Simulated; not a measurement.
**Fe2Si: reading a single point**

```xyz
6
Lattice="2.0424 3.5283 0.0425 -2.0224 3.5168 0.0013 0.0517 0.0317 5.2907" Properties=species:S:1:pos:R:3 pbc="T T T"
Fe   -0.0200    6.9563    0.0939
Fe    1.9740    3.4274    2.7293
Fe    0.0483    2.4895    4.1806
Fe   -0.0213    4.7062    1.1386
Si    0.0824    2.3277    1.4838
Si    0.0616    4.8007    3.8220
```

The numbers come from plane-wave PAW DFT: PBE, no spin polarisation, 420 eV, 5×5×4 (shifted by 0.5, 0.5, 0 steps) k points, fermi-dirac occupations (width 0.1 eV). Nothing was relaxed.

**Question.** Is it stable against the elements?

**Answer.** 0.04 eV an atom against the elements' usual phases (free molecules for gases, crystals otherwise, with no correction for O₂ or N₂), too near zero to call. Relaxing would lower it.

**Question.** Metal or insulator?

**Answer.** It is a metal, with about 14 states/eV a cell as the mean within 0.25 eV of the Fermi level, mostly Fe d (95 %).

**Question.** Which atom feels the largest force, and which way?

**Answer.** The largest is on Si5: 0.99 eV/Å, components (-0.94, 0.19, 0.25). It makes 161° with the line to a nearest neighbour, Fe4 at 2.26 Å, pointing away from it.

**Question.** What does the stress say?

**Answer.** The pressure is -24.1 GPa (compression positive), so with the atoms held at these fractions the cell would first shrink; the forces are large, so a full relaxation may end otherwise. The principal stresses -29.2, -22.9, -20.2 GPa differ, so its shape would change too.

**Question.** Give the Bader charges.

**Answer.** Bader charges in e: Fe -0.17 to +0.17, Si +0.04. In the mean Si gives up most and Fe takes most.

Origin: a strained cell with displaced atoms, so it need not be a known compound. Caveats: no spin polarisation, so a magnetic state may lie lower; the k mesh is coarse if the cell is a metal; atoms or cell far from equilibrium.

Timing: the run behind this (6 atoms in its input) took 77 s of wall time on 2 threads (processor not recorded). The program was a development build.
